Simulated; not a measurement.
# W2Se2S2 sheet: levels of theory, part 2 of 2

Aim: for W2Se2S2 sheet, compare levels of theory; the runs are relaxing the atoms and single point.

unnamed code; DFT LDA, scalar-relativistic, plane waves, PAW, and further levels as typed in the inputs. Earlier steps stand in the parts before.

### Step 5. Single point: HSE06 with spin-orbit coupling, mesh 6×6×1

It takes the final geometry of step 2.

Contents of input.yaml:

```yaml
crystal:
  lattice:
    - [3.218, 0.0, 0.0]
    - [-1.609, 2.7868697494, 0.0]
    - [0.0, 0.0, 42.8400000023]
  atoms:
    - { symbol: S, position: [0.6666666667, 0.3333333333, 0.2131048926] }
    - { symbol: W, position: [0.3333333333, 0.6666666667, 0.2487485833] }
    - { symbol: S, position: [0.6666666667, 0.3333333333, 0.2844706793] }
    - { symbol: Se, position: [0.3333333333, 0.6666666667, 0.3544456921] }
    - { symbol: W, position: [0.6666666667, 0.3333333333, 0.3936385412] }
    - { symbol: Se, position: [0.3333333333, 0.6666666667, 0.4327624797] }
  periodic: [true, true, false]
scf:
  occupations: { method: gaussian, width: 0.01 }
  n_extra_bands: 8
output:
  eigenvalues: true
  eigenstates:
    kpoints:
      - [0.0, 0.0, 0.0]
      - [0.016667, 0.016667, 0.0]
      - [0.033333, 0.033333, 0.0]
      - [0.05, 0.05, 0.0]
      - [0.066667, 0.066667, 0.0]
      - [0.1, 0.1, 0.0]
      - [0.133333, 0.133333, 0.0]
      - [0.166667, 0.166667, 0.0]
      - [0.2, 0.2, 0.0]
      - [0.233333, 0.233333, 0.0]
      - [0.25, 0.25, 0.0]
      - [0.266667, 0.266667, 0.0]
      - [0.283333, 0.283333, 0.0]
      - [0.3, 0.3, 0.0]
      - [0.316667, 0.316667, 0.0]
      - [0.333333, 0.333333, 0.0]
      - [0.35, 0.35, 0.0]
      - [0.366667, 0.366667, 0.0]
      - [0.383333, 0.383333, 0.0]
      - [0.4, 0.4, 0.0]
      - [0.025, 0.0, 0.0]
      - [0.05, 0.0, 0.0]
      - [0.075, 0.0, 0.0]
      - [0.1, 0.0, 0.0]
      - [0.5, 0.0, 0.0]
    top_band: c8
    e_range: [-2.5, 3]
  write_density: true
  write_potential: true
  elf: true
  volumetric_format: npy
kpoints:
  mp_grid: { grid: [6, 6, 1] }
hamiltonian:
  xc: hse06
  pseudopotentials: { kind: paw_fr }
magnetization:
  noncollinear: true
  spin_orbit: true
```

Run with:

```sh
$ dft run input.yaml --threads 8 --pin off --max-ram 24576MiB --backend cpu --events-out ev --progress --plain --runs-dir out
```

The log of the run:

```text
Warning: RAYON_NUM_THREADS=8 ignored (pool sized by the plan → 8); use --threads N
scf.n_extra_bands = 8 over 72 filled bands (N_el = 72.0): the run solves 80 bands
Engine: dft, x86_64-unknown-linux-gnu
Pseudopotentials: kind: paw_fr
Pseudopotential: S, paw_fr, valence charge 6, recommended cutoff 420 eV (normal), S.paw#standard-fr
Pseudopotential: W, paw_fr, valence charge 14, recommended cutoff 420 eV (normal), W.paw#standard-fr
Pseudopotential: Se, paw_fr, valence charge 16, recommended cutoff 420 eV (normal), Se.paw#standard-fr
Functional definition: HSE06
  parameter a = 0.25
  parameter omega = 0.11/bohr
  exchange = pbe_x - a*pbe_x_sr(omega) + a*exact_x_sr(omega)
  correlation = pbe_c
non-collinear run that drives no moment, with spin-orbit: no starting moment large enough to seed its density (crystal.atoms[].spin), no starting occupations that ask for one, no magnetisation constraint and no magnetic field, so the semilocal B_xc is pinned to zero
Crystal: 6 atoms, lattice volume = 384.195 Å³
Basis set: ecut = 420 eV, 7619 PW (Γ)
Bands: 80, of which v1, the nominal top of the filled ones, is band 72 counted from 1 (71 counted from 0)
Symmetry: 6 space group operations + 6 with time reversal
Magnetic group: BNS 156.50 (UNI 1280), of the structure as read, at distance tolerance 7.3e-5 Å
k-points: 7 of 36 (time reversal used)
Projection manifold: j_resolved (fully-relativistic pseudo-atomic orbitals)
Non-local potential: S, projectors of the file, l = 0: 2, l = 1: 4, l = 2: 4
Non-local potential: W, projectors of the file, l = 0: 3, l = 1: 4, l = 2: 4, l = 3: 2
Non-local potential: Se, projectors of the file, l = 0: 2, l = 1: 4, l = 2: 6, l = 3: 2
PAW form: soft (Blöchl's): semilocal exchange-correlation on the pseudo side does not see the compensation charge
PAW frozen core: S, regenerated for the run's functional, and the local potential with it (the file was generated under x = pbe(κ = 0.804, μ = 0.2195149727645171), c = pbe(β = 0.06672455060314922))
PAW frozen core: W, regenerated for the run's functional, and the local potential with it (the file was generated under x = pbe(κ = 0.804, μ = 0.2195149727645171), c = pbe(β = 0.06672455060314922))
PAW frozen core: Se, regenerated for the run's functional, and the local potential with it (the file was generated under x = pbe(κ = 0.804, μ = 0.2195149727645171), c = pbe(β = 0.06672455060314922))
PAW one-centre angular grid: S, 110 points (default); XC on 64 Gauss nodes
PAW one-centre angular grid: W, 590 points (default); XC on 96 Gauss nodes
PAW one-centre angular grid: Se, 590 points (default); XC on 193 of its mesh's 2701 points in the sphere
Initial wavefunctions: pseudopotential atomic-orbital guess
Functional: x = pbe(κ = 0.804, μ = 0.2195149727645171), c = pbe(β = 0.06672455060314922), warm-up for x = pbe(κ = 0.804, μ = 0.2195149727645171) + 0.25 (exact − pbe) at short range (hse, ω = 0.20786987370883472 Å⁻¹), c = pbe(β = 0.06672455060314922); HSE06 as pw.x's `hse` composes it (authors' and Libxc's form: `xc: wpbeh`)
iter 1 solved again at ethr=3.38e-3 eV; its pass at ethr=1.00e-1 eV (dr2=2.43e0 eV) is discarded
SCF iter   1: F=—  HF=-33566.122050 eV  |F-HF|=—  |Δ(HF+E_count)|=         —  Δρ=2.26e-2  dr2=2.57e0  dr2_m=0.00e0 (ungated)  ethr=3.38e-3  |M|=0.00e0 ∫|m|=0.00e0 μB  |m|>n=0.0e0 m-floor=0.0e0 τ_xc=0.0e0  β_m=0.30  ⟨swp⟩=4.7  Hψ=3438  notcnv=0
preconditioner: auto → none  [insulator: Δε(μ)=0.961 eV  Ē_g=8.282 eV  σ=0.010 eV  W_gap=1.00  n_scr=28 (ndim 8)  ℏωp=11.4 eV  f_vac=0.693  D(μ)=0.00/eV (n_scr^D=0)]
SCF iter   2: F=—  HF=-33565.561870 eV  |F-HF|=—  |Δ(HF+E_count)|=   5.60e-1  Δρ=1.38e-2  dr2=1.28e0  dr2_m=0.00e0 (ungated)  ethr=3.38e-3  |M|=0.00e0 ∫|m|=0.00e0 μB  |m|>n=0.0e0 m-floor=0.0e0 τ_xc=0.0e0  β_m=0.33  ⟨swp⟩=6.1  Hψ=1485  notcnv=0  defer=24
SCF iter   3: F=—  HF=-33565.870245 eV  |F-HF|=—  |Δ(HF+E_count)|=   3.08e-1  Δρ=1.36e-2  dr2=1.55e1  dr2_m=0.00e0 (ungated)  ethr=1.78e-3  |M|=0.00e0 ∫|m|=0.00e0 μB  |m|>n=0.0e0 m-floor=0.0e0 τ_xc=0.0e0  β_m=0.22  ⟨swp⟩=8.6  Hψ=1714  notcnv=0  defer=29  recentre
SCF iter   4: F=—  HF=-33565.528995 eV  |F-HF|=—  |Δ(HF+E_count)|=   3.41e-1  Δρ=7.85e-3  dr2=2.05e0  dr2_m=0.00e0 (ungated)  ethr=1.78e-3  |M|=0.00e0 ∫|m|=0.00e0 μB  |m|>n=0.0e0 m-floor=0.0e0 τ_xc=0.0e0  β_m=0.17  ⟨swp⟩=6.9  Hψ=1653  notcnv=0  defer=42
iter 5 solved again at ethr=1.61e-4 eV; its pass at ethr=1.78e-3 eV (dr2=1.16e-1 eV) is discarded
SCF iter   5: F=—  HF=-33565.418040 eV  |F-HF|=—  |Δ(HF+E_count)|=   1.11e-1  Δρ=5.22e-3  dr2=1.09e-1  dr2_m=0.00e0 (ungated)  ethr=1.61e-4  |M|=0.00e0 ∫|m|=0.00e0 μB  |m|>n=0.0e0 m-floor=0.0e0 τ_xc=0.0e0  β_m=0.25  ⟨swp⟩=6.1  Hψ=2582  notcnv=0  defer=12
SCF iter   6: F=—  HF=-33565.419895 eV  |F-HF|=—  |Δ(HF+E_count)|=   1.85e-3  Δρ=2.95e-3  dr2=1.11e-1  dr2_m=0.00e0 (ungated)  ethr=1.51e-4  |M|=0.00e0 ∫|m|=0.00e0 μB  |m|>n=0.0e0 m-floor=0.0e0 τ_xc=0.0e0  β_m=0.21  ⟨swp⟩=7.0  Hψ=1472  notcnv=0  defer=13
SCF iter   7: F=—  HF=-33565.411429 eV  |F-HF|=—  |Δ(HF+E_count)|=   8.47e-3  Δρ=1.46e-3  dr2=2.34e-2  dr2_m=0.00e0 (ungated)  ethr=1.51e-4  |M|=0.00e0 ∫|m|=0.00e0 μB  |m|>n=0.0e0 m-floor=0.0e0 τ_xc=0.0e0  β_m=0.22  ⟨swp⟩=6.7  Hψ=1415  notcnv=0  defer=12
SCF iter   8: F=—  HF=-33565.409949 eV  |F-HF|=—  |Δ(HF+E_count)|=   1.48e-3  Δρ=6.33e-4  dr2=2.68e-3  dr2_m=0.00e0 (ungated)  ethr=3.25e-5  |M|=0.00e0 ∫|m|=0.00e0 μB  |m|>n=0.0e0 m-floor=0.0e0 τ_xc=0.0e0  β_m=0.20  ⟨swp⟩=5.6  Hψ=1372  notcnv=0  defer=4
[... 3 lines left out ...]
SCF 1 stopped early in 11 iterations: F = -33565.409704 eV  dr2 = 1.83e-5
Projection manifold: j_resolved (fully-relativistic pseudo-atomic orbitals)
Initial density: handed on by an earlier stage of this run
Initial wavefunctions: those handed on with the density
Functional: x = pbe(κ = 0.804, μ = 0.2195149727645171) + 0.25 (exact − pbe) at short range (hse, ω = 0.20786987370883472 Å⁻¹), c = pbe(β = 0.06672455060314922); HSE06 as pw.x's `hse` composes it (authors' and Libxc's form: `xc: wpbeh`)
Exchange kernel: α = 0.2500, screened, ω = 0.2079 Å⁻¹, Wigner–Seitz truncation, v(0) = 1044.7435 eV·Å³, q-mesh 6×6×1, nearest image of the exchange supercell L = 19.31 Å, pair-density grid 15×15×192, without the augmentation charges, whose exchange is taken in its separable form by FFT convolution over the k-point mesh (sized by the pseudopotential files, 20×20×288 at the most), smooth part of the exact exchange by density-matrix convolution
Frozen-core exchange: fock
[... 1 line left out ...]
preconditioner: auto → none  [insulator: Δε(μ)=1.109 eV  Ē_g=9.319 eV  σ=0.010 eV  W_gap=1.00  n_scr=28 (ndim 8)  ℏωp=11.4 eV  f_vac=0.698  D(μ)=0.00/eV (n_scr^D=0)]
[... 4 lines left out ...]
SCF iter   6: F=—  HF=-33532.390277 eV  |F-HF|=—  |Δ(HF+E_count)|=   2.98e-5  Δρ=9.77e-5  dr2=7.87e-5  dr2_m=0.00e0 (ungated)  ethr=2.53e-7  |M|=0.00e0 ∫|m|=0.00e0 μB  |m|>n=0.0e0 m-floor=0.0e0 τ_xc=0.0e0  β_m=0.47  ⟨swp⟩=3.6  Hψ=1196  notcnv=0  defer=3
SCF iter   7: F=—  HF=-33532.390922 eV  |F-HF|=—  |Δ(HF+E_count)|=   6.45e-4  Δρ=9.41e-5  dr2=3.66e-5  dr2_m=0.00e0 (ungated)  ethr=2.63e-8  |M|=0.00e0 ∫|m|=0.00e0 μB  |m|>n=0.0e0 m-floor=0.0e0 τ_xc=0.0e0  β_m=0.47  ⟨swp⟩=5.9  Hψ=1884  notcnv=0
SCF iter   8: F=-33532.390904 eV  HF=-33532.390913 eV  |F-HF|=8.88e-6  |Δ(HF+E_count)|=   8.49e-6  Δρ=3.28e-5  dr2=1.11e-5  dr2_m=0.00e0 (ungated)  ethr=2.63e-8  |M|=0.00e0 ∫|m|=0.00e0 μB  |m|>n=0.0e0 m-floor=0.0e0 τ_xc=0.0e0  ⟨swp⟩=4.0  Hψ=1322  notcnv=0
SCF 2 stopped early in 8 iterations: F = -33532.390904 eV  dr2 = 1.11e-5
hybrid outer 1: dexx = +2.113e-2 eV, tail = 1.41e-4 eV
Projection manifold: j_resolved (fully-relativistic pseudo-atomic orbitals)
Exchange kernel: α = 0.2500, screened, ω = 0.2079 Å⁻¹, Wigner–Seitz truncation, v(0) = 1044.7435 eV·Å³, q-mesh 6×6×1, nearest image of the exchange supercell L = 19.31 Å, pair-density grid 15×15×192, without the augmentation charges, whose exchange is taken in its separable form by FFT convolution over the k-point mesh (sized by the pseudopotential files, 20×20×288 at the most), smooth part of the exact exchange by density-matrix convolution
Frozen-core exchange: fock
SCF iter   1: F=—  HF=-33532.391190 eV  |F-HF|=—  |Δ(HF+E_count)|=         —  Δρ=3.86e-5  dr2=1.32e-5  dr2_m=0.00e0 (ungated)  ethr=9.82e-7  |M|=0.00e0 ∫|m|=0.00e0 μB  |m|>n=0.0e0 m-floor=0.0e0 τ_xc=0.0e0  β_m=0.30  ⟨swp⟩=5.6  Hψ=1247  notcnv=0
preconditioner: auto → none  [insulator: Δε(μ)=1.012 eV  Ē_g=9.248 eV  σ=0.010 eV  W_gap=1.00  n_scr=28 (ndim 8)  ℏωp=11.4 eV  f_vac=0.698  D(μ)=0.00/eV (n_scr^D=0)]
iter 2 solved again at ethr=1.21e-9 eV; its pass at ethr=1.29e-8 eV (dr2=8.74e-7 eV) is discarded
SCF iter   2: F=—  HF=-33532.391191 eV  |F-HF|=—  |Δ(HF+E_count)|=   9.56e-7  Δρ=2.13e-5  dr2=1.80e-6  dr2_m=0.00e0 (ungated)  ethr=1.21e-9  |M|=0.00e0 ∫|m|=0.00e0 μB  |m|>n=0.0e0 m-floor=0.0e0 τ_xc=0.0e0  β_m=0.43  ⟨swp⟩=2.7  Hψ=2756  notcnv=0
SCF iter   3: F=—  HF=-33532.391196 eV  |F-HF|=—  |Δ(HF+E_count)|=   4.88e-6  Δρ=1.16e-5  dr2=1.46e-6  dr2_m=0.00e0 (ungated)  ethr=1.21e-9  |M|=0.00e0 ∫|m|=0.00e0 μB  |m|>n=0.0e0 m-floor=0.0e0 τ_xc=0.0e0  β_m=0.43  ⟨swp⟩=5.0  Hψ=1544  notcnv=0
SCF iter   4: F=—  HF=-33532.391196 eV  |F-HF|=—  |Δ(HF+E_count)|=   1.53e-7  Δρ=4.45e-6  dr2=5.74e-7  dr2_m=0.00e0 (ungated)  ethr=1.21e-9  |M|=0.00e0 ∫|m|=0.00e0 μB  |m|>n=0.0e0 m-floor=0.0e0 τ_xc=0.0e0  β_m=0.39  ⟨swp⟩=4.6  Hψ=1297  notcnv=0
SCF iter   5: F=—  HF=-33532.391196 eV  |F-HF|=—  |Δ(HF+E_count)|=   6.35e-8  Δρ=1.78e-6  dr2=1.29e-7  dr2_m=0.00e0 (ungated)  ethr=6.52e-10  |M|=0.00e0 ∫|m|=0.00e0 μB  |m|>n=0.0e0 m-floor=0.0e0 τ_xc=0.0e0  β_m=0.35  ⟨swp⟩=4.1  Hψ=1196  notcnv=0
SCF iter   6: F=-33532.391196 eV  HF=-33532.391196 eV  |F-HF|=2.80e-8  |Δ(HF+E_count)|=   4.90e-7  Δρ=2.13e-6  dr2=4.52e-8  dr2_m=0.00e0 (ungated)  ethr=7.17e-11  |M|=0.00e0 ∫|m|=0.00e0 μB  |m|>n=0.0e0 m-floor=0.0e0 τ_xc=0.0e0  ⟨swp⟩=6.4  Hψ=1743  notcnv=0
SCF 3 converged in 6 iterations: F = -33532.391196 eV  dr2 = 4.52e-8
hybrid outer 2: dexx = +7.893e-6 eV, tail = 1.58e-7 eV, Δε = 5.43e-3 eV (about 2.70e-4 eV left of the loop's levels)
NSCF: frozen V_eff on 25 k-points
WARN: The output density's exchange-correlation potential varies sharply where the density is thin. Do not read a vacuum level from v_tot or v_xc, or from such a field of the output density. On a cell that repeats whose density bears no net charge and no dipole along the vacuum's axis use v_es (v_loc + v_h of the components); under efield.dipole_correction with no amplitude use v_es + v_field, which holds any external_charges[].barrier, or the levels of the report's work_function block, which leave it out; under a non-zero efield.amplitude the vacuum is tilted and has no level; on a cell that repeats and bears such a dipole with no correction it is tilted too, and efield.dipole_correction with no amplitude gives each side of its ramp a level where efield: is served; in a cell that repeats whose density bears a net charge (total_charge, or a fill off its count) it is curved and has none; of a slab under crystal.periodic whose density bears no net charge use v_es, which has a level on each side, short of where the two are joined; of another it falls or rises all the way out and has none; of a slab beside external_charges read slab_vacuum_level instead, which it has where they leave it neutral. The grid or the basis barely resolves most such structure, and the values can differ between equally converged runs; as a rule a tighter scf.convergence.dr2_threshold does not remove it. Where the density itself ripples (under the LDA too) a higher basis.ecutwfc lessens it. The files hold the spikes' plane waves up to the density's cutoff. Files: v_tot_of_output_density and the like, and their columns of v_z.tsv (output.write_potential); v_xc_of_output_density and the like, and their columns of v_comp_z.tsv (output.write_potential_components). Measured: with its Gaussian average of σ = 0.25 Å subtracted twice, the exchange-correlation potential is over 0.1 eV at 1344 of the grid points where the equally averaged density (valence and model cores) is under 1e-3 e/Å³, and 1.89 eV at the most among them, at an averaged density of 2.6e-4 e/Å³. The input density's (outcome.potential() and, of a run that writes arrays, v_tot and v_xc) is over 0.1 eV, so measured, at 1344 points of its own thin density, 1.89 eV at the most. See output.write_potential in the manual, Limitations
hybrid SCF converged: 2 outer / 14 inner (+11 warm-up), last move |dexx| = 7.89e-6 eV, tail = 1.58e-7 eV
Magnetization: |M| = 0.0000 μB,  M = (+0.0000, +0.0000, +0.0000) μB
Absolute magnetization: 0.0000 μB (∫|m|)
  site 0: m = (+0.0000, +0.0000, +0.0000) μB, |m| = 0.0000 μB  (R = 0.99 Å)
  site 1: m = (+0.0000, +0.0000, +0.0000) μB, |m| = 0.0000 μB  (R = 0.99 Å)
  site 2: m = (+0.0000, +0.0000, +0.0000) μB, |m| = 0.0000 μB  (R = 0.99 Å)
  site 3: m = (+0.0000, +0.0000, +0.0000) μB, |m| = 0.0000 μB  (R = 1.03 Å)
  site 4: m = (+0.0000, +0.0000, +0.0000) μB, |m| = 0.0000 μB  (R = 1.03 Å)
  site 5: m = (+0.0000, +0.0000, +0.0000) μB, |m| = 0.0000 μB  (R = 1.03 Å)
Free energy (F): -33532.391197 eV
Frozen-core exchange: fock
Harris-Foulkes:  -33532.391197 eV  (|F-HF|=2.80e-8)
Internal energy: -33532.391197 eV  (E = F + TS)
E sigma→0 (E₀):  -33532.391197 eV
Fermi energy:    -4.670976 eV
--- Per-component energies (eV) ---
  E_band       = -2462.891551
  E_kinetic    = 1353.645506
  E_local      = -371151.870306  (includes V_loc(G=0)·N_el)
  E_nonlocal   = -1141.476709
  E_hartree    = 184658.042362
  E_xc         = -749.927375
  E_vxc        = -679.816505  (∫ρ·V_xc dr)
  E_exx        = -240.828355  (= α·E_x^exact, valence–valence)
  E_paw        = -22100.041786  (= ΣΔE_a)
  E_vpaw       = 322.199614  (= ΣTr[D̂ρ^β])
  E_aug_tail   = -0.001314  (compensation charges beyond the density's cutoff)
  E_ewald      = 175848.219801
  E_core_change = -8.153020  (= ΣΔE_core)
  E_smearing   = -0.000000  (= −TS)
  E_closure    = 0.000000  (closes the sum)
  Σ components = -33532.391197   (vs F -33532.391197, Δ=-1.46e-11)
--- Band table (eV; the first three rows and the last of 7) ---
  k-point 0: bands = ["-83.8674", "-83.8674", "-83.0116", "-83.0116", "-57.4394", "-57.4394", "-57.4328", "-57.4328", "-57.4076", "-57.4076", "-57.3967", "-57.3967", "-56.5339", "-56.5339", "-56.5281", "-56.5281", "-56.5069", "-56.5069", "-56.4975", "-56.4975", "-56.4920", "-56.4920", "-56.4809", "-56.4809", "-53.9907", "-53.9907", "-53.1546", "-53.1546", "-44.0591", "-44.0591", "-43.9092", "-43.9092", "-43.2658", "-43.2658", "-43.0450", "-43.0450", "-22.6403", "-22.6403", "-22.1017", "-22.1017", "-20.8000", "-20.8000", "-20.5163", "-20.5163", "-13.4751", "-13.4751", "-12.6042", "-12.6042", "-9.8738", "-9.8738", "-9.6002", "-9.6002", "-8.9957", "-8.9957", "-8.3832", "-8.3832", "-8.2701", "-8.2701", "-8.1410", "-8.1410", "-8.0050", "-8.0050", "-7.6037", "-7.6037", "-6.9626", "-6.9626", "-6.4659", "-6.4659", "-6.1388", "-6.1388", "-5.3843", "-5.3843", "-2.7332", "-2.7332", "-2.6792", "-2.6792", "-2.3253", "-2.3253", "-2.3009", "-2.3009"]
[... 3 lines left out ...]
  the weakly bound empty levels are not read free of the cell's end (exact_exchange)
```

Wall time 20 min (8 threads of Intel Xeon 6975P-C (Granite Rapids), shared host); peak memory 17 GiB.

Density in a lattice plane of the grid's cell (edges 3.22 and 42.84 Å, at 0.333 of the third edge), which holds S and W.

Ten even steps from '0' (0.00 e/Å³) to '9' (5.18 e/Å³):
```
000000
000000
000000
000000
000000
000000
000000
000000
000000
000000
000000
000797
010000
000121
011000
000121
000000
000000
000000
000000
```
Columns run along the first of these edges and rows up along the second, over one cell in 6 and 20 even steps from the bottom left corner. Atoms in the plane (fractional): S at (0.67, 0.21), S at (0.67, 0.28), W at (0.67, 0.39).

ELF in the same plane.

Ten even steps from ' ' (0.00) to '@' (0.93):
```
            
            
            
            
            
            
            
            
            
            
**%%**..  ..
::==::##--##
######--..--
**  ++@@@@@@
::==::::::::
**  **@@@@@@
            
            
            
            
```
Columns run along the first of these edges and rows up along the second, over one cell in 6 and 20 even steps from the bottom left corner. Atoms in the plane (fractional): S at (0.67, 0.21), S at (0.67, 0.28), W at (0.67, 0.39).

Both are smooth fields of the valence electrons: close to the nuclei they are not physical.

Outside the cores ELF peaks at 0.96 beside S, off the lines to its neighbours, 1.0 Å from S; 0.90 beside Se, off the lines to its neighbours, 1.0 Å from Se; 0.88 on the S–W line, 0.8 Å from S.

### Step 6. Summary of results

What follows sums up all 2 parts.

```
step                            level   k mesh  energy (eV)  gap on the mesh (eV)    time
   2                              LDA  12×12×1   -32769.674                  0.83    16 s
   3     LDA with spin-orbit coupling  12×12×1   -32817.233                  0.67    43 s
   4  r2SCAN with spin-orbit coupling  12×12×1   -33511.181                  0.75    70 s
   5   HSE06 with spin-orbit coupling    6×6×1   -33532.391                  1.01  20 min
```

Totals of different systems or levels have different zeros; only balanced differences at one level mean anything.

In words: The rows set the runs side by side; convergence of the settings was not tested in this session.
